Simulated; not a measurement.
# CuRhO2: the cost of one run

Computed with an electronic-structure code (DFT, PBE, PAW with the program's default frozen-core files, scalar-relativistic, unless a step's input says otherwise).

1 further run of the same task is left out (it didn't finish). Runs told in other sessions of the task aren't counted.

### 1 The starting structure

It takes space group R-3m (No. 166, trigonal). The conventional cell has a = 3.075 Å, b = 3.075 Å, c = 17.165 Å, α = 90.00°, β = 90.00°, γ = 120.00°. Cu (site symmetry -3m) is surrounded by 2 O at 1.91 Å. Rh (site symmetry -3m) has 6 O at 2.02 Å in its first shell of neighbours. O (site symmetry 3m) is surrounded by 1 Cu at 1.91 Å and 3 Rh at 2.02 Å.

As a file:

```cif
data_structure
_symmetry_space_group_name_H-M 'P 1'
_symmetry_Int_Tables_number 1
_cell_length_a 5.9908
_cell_length_b 5.9908
_cell_length_c 5.9908
_cell_angle_alpha 29.742
_cell_angle_beta 29.742
_cell_angle_gamma 29.742
_cell_volume 46.85
loop_
_atom_site_label
_atom_site_type_symbol
_atom_site_fract_x
_atom_site_fract_y
_atom_site_fract_z
_atom_site_occupancy
Cu1 Cu 0.00000 0.00000 0.00000 1
Rh1 Rh 0.50000 0.50000 0.50000 1
O1 O 0.11100 0.11100 0.11100 1
O2 O 0.88900 0.88900 0.88900 1
```

Atoms are numbered in the order of the input: Cu1, Rh2, O3, O4.

### 2 Shortest bond scaled by 1, PAW

Input file input.yaml:

```yaml
crystal:
  lattice:
    - [1.5375, 0.8876760389, 5.7216666667]
    - [-1.5375, 0.8876760389, 5.7216666667]
    - [0.0, -1.7753520778, 5.7216666667]
  atoms:
    - { symbol: Cu, position: [0.0, 0.0, 0.0] }
    - { symbol: Rh, position: [0.5, 0.5, 0.5] }
    - { symbol: O, position: [0.111, 0.111, 0.111] }
    - { symbol: O, position: [0.889, 0.889, 0.889] }
kpoints:
  mp_grid: { grid: [9, 9, 9] }
scf:
  occupations: { method: fermi_dirac, width: 0.05 }
hamiltonian:
  xc: pbe
  pseudopotentials: { kind: paw }
output:
  forces: true
  stress: true
  eigenvalues: true
  populations: true
```

The run is started by

```
$ dft run input.yaml --threads 1 --pin off --max-ram 3072MiB --backend cpu --events-out ev --progress --plain --runs-dir out
```

Q: Estimate wall time and peak memory on 1 thread of AMD EPYC 7R43 (Zen 3), shared host.

About 7.9 s, with a peak of 0.46 GiB.
